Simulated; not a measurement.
# What settings do to one calculation: Mg started on a B site next to a N vacancy in zincblende BN, 63 atoms, charge 0

unnamed code (PAW, plane waves), atoms fixed. The base input:

```yaml
crystal:
  lattice:
    - [7.211591, 0.000000, 0.000000]
    - [0.000000, 7.211591, 0.000000]
    - [0.000000, 0.000000, 7.211591]
  atoms:
    - { symbol: B, position: [0.008509, 0.003018, 0.000275] }
    - { symbol: B, position: [0.002369, 0.015317, 0.512063] }
    - { symbol: B, position: [0.982738, 0.489890, 0.003946] }
    - { symbol: B, position: [0.987000, 0.497660, 0.512737] }
    - { symbol: B, position: [0.494633, 0.983271, 0.006644] }
    - { symbol: B, position: [0.517790, 0.009981, 0.497423] }
    - { symbol: B, position: [0.512560, 0.507125, 0.993550] }
    - { symbol: B, position: [0.265632, 0.262271, 0.015145] }
    - { symbol: B, position: [0.256949, 0.264855, 0.501345] }
    - { symbol: B, position: [0.245899, 0.747203, 0.001349] }
    - { symbol: B, position: [0.256899, 0.727728, 0.499637] }
    - { symbol: B, position: [0.747443, 0.248578, 0.010859] }
    - { symbol: B, position: [0.748579, 0.255348, 0.499146] }
    - { symbol: B, position: [0.754645, 0.750853, 0.983751] }
    - { symbol: B, position: [0.746549, 0.748228, 0.495801], spin: 0.286 }
    - { symbol: B, position: [0.254339, 0.001445, 0.265983] }
    - { symbol: B, position: [0.251258, 0.017335, 0.746759] }
    - { symbol: B, position: [0.236951, 0.511624, 0.239171] }
    - { symbol: B, position: [0.241314, 0.502640, 0.746583] }
    - { symbol: B, position: [0.745935, 0.004332, 0.251372] }
    - { symbol: B, position: [0.753162, 0.016823, 0.748910] }
    - { symbol: B, position: [0.740279, 0.506610, 0.246522] }
    - { symbol: B, position: [0.757459, 0.491886, 0.747855], spin: 0.286 }
    - { symbol: B, position: [0.996810, 0.242406, 0.245601] }
    - { symbol: B, position: [0.994327, 0.233047, 0.749993] }
    - { symbol: B, position: [0.986841, 0.741192, 0.248143] }
    - { symbol: B, position: [0.994680, 0.748553, 0.738347] }
    - { symbol: B, position: [0.509464, 0.260948, 0.236032] }
    - { symbol: B, position: [0.496865, 0.260963, 0.737568] }
    - { symbol: B, position: [0.502743, 0.753264, 0.257617] }
    - { symbol: B, position: [0.497464, 0.743737, 0.756402], spin: 0.286 }
    - { symbol: Mg, position: [0.491400, 0.505419, 0.508605], spin: 0.286 }
    - { symbol: N, position: [0.125106, 0.130018, 0.125233] }
    - { symbol: N, position: [0.141369, 0.139929, 0.644098] }
    - { symbol: N, position: [0.122031, 0.640935, 0.131580] }
    - { symbol: N, position: [0.136455, 0.629964, 0.628506] }
    - { symbol: N, position: [0.624215, 0.131534, 0.132878] }
    - { symbol: N, position: [0.630489, 0.122796, 0.627759] }
    - { symbol: N, position: [0.619376, 0.607828, 0.117189] }
    - { symbol: N, position: [0.367653, 0.376902, 0.130673] }
    - { symbol: N, position: [0.373745, 0.355164, 0.608925], spin: 0.286 }
    - { symbol: N, position: [0.371318, 0.884304, 0.116832] }
    - { symbol: N, position: [0.389547, 0.878134, 0.621197] }
    - { symbol: N, position: [0.882529, 0.375003, 0.127346] }
    - { symbol: N, position: [0.885587, 0.378614, 0.614777] }
    - { symbol: N, position: [0.883496, 0.863367, 0.134484] }
    - { symbol: N, position: [0.858805, 0.869489, 0.615196] }
    - { symbol: N, position: [0.377925, 0.128166, 0.379634] }
    - { symbol: N, position: [0.399156, 0.130699, 0.879353] }
    - { symbol: N, position: [0.383808, 0.627151, 0.392020], spin: 0.286 }
    - { symbol: N, position: [0.372185, 0.612748, 0.865672] }
    - { symbol: N, position: [0.860804, 0.138974, 0.364209] }
    - { symbol: N, position: [0.863811, 0.131166, 0.886787] }
    - { symbol: N, position: [0.865363, 0.642478, 0.368680] }
    - { symbol: N, position: [0.888349, 0.630741, 0.873108] }
    - { symbol: N, position: [0.131690, 0.376175, 0.384251] }
    - { symbol: N, position: [0.117014, 0.370398, 0.855908] }
    - { symbol: N, position: [0.128480, 0.877425, 0.375983] }
    - { symbol: N, position: [0.122318, 0.863661, 0.886330] }
    - { symbol: N, position: [0.624176, 0.370938, 0.393840], spin: 0.286 }
    - { symbol: N, position: [0.626486, 0.390568, 0.865841] }
    - { symbol: N, position: [0.617736, 0.871907, 0.378823] }
    - { symbol: N, position: [0.630198, 0.878120, 0.863613] }
  symmetry: { detect: false }
kpoints:
  mp_grid: { grid: [1, 1, 1], shift: [0.25, 0.25, 0.25] }
hamiltonian:
  xc: pbesol
magnetization:
  spin_polarized: true
scf:
  occupations: { method: fermi_dirac, width: 0.01 }
output:
  forces: true
  eigenvalues: true
  stress: true
  populations: true
  eigenstates: { kpoints: [[0.25, 0.25, 0.25]], e_range: [-6.0, 6.0], localisation: true }
```

Command:

```sh
dft run in.yaml --threads 8 --pin off --max-ram 13300MiB --runs-dir r --events-out ev --progress --plain
```

It converged in 14 iterations and 19 s of wall time on 8 threads of an EPYC 7R43 processor, on a host shared with other runs; peak host memory 1.3 GiB; largest force component 17.83 eV/Å, pressure 19.59 GPa. The cutoff was the default, 420 eV. The base isn't a converged reference: it has few k points, and its atoms are unrelaxed, some of them close together. Each run below changes the keys shown and caps the iterations.

| run | changed | ending | iterations | free energy less the base (meV per atom) | rms change of forces (eV/Å) | change of pressure (GPa) | wall time (s, shared host) |
| --- | --- | --- | --- | --- | --- | --- | --- |
| 1 | initial_magnetization 1, max_iter 100 | converged | 15 | 0.0 | 0.000 | 0.00 | 9.1 CPU |
| 2 | mixing beta 0.4, accuracy low (cutoff and grids as in the base), max_iter 60 | converged | 13 | 0.0 | 0.000 | 0.00 | 11 CPU |
| 3 | n_extra_bands 60, max_iter 80 | converged | 14 | 0.0 | 0.000 | 0.00 | 8.9 CPU |
| 4 | dispersion d4, max_iter 60 | converged | 14 | other zero | 0.014 | -3.18 | 11 CPU |
| 5 | width 0.1 eV, n_extra_bands 4, max_iter 50 | converged | 13 | 0.0 | 0.000 | 0.00 | 6.9 CPU |
| 6 | accuracy low (cutoff and grids as in the base), max_iter 100, total_charge 2 | converged | 30 | other zero | 0.493 | 4.27 | 14 CPU |

«Other zero»: another functional, charge or dispersion term moves the zero of energy, so the difference says nothing of accuracy.

Question: Which changes leave the result alone, and which of the same physical model moves the forces most?

Answer: The forces move by under 0.002 eV/Å in runs 1, 2, 3, 5. Among the runs with the same functional, charge and dispersion term, none moves them by over 0.01 eV/Å.
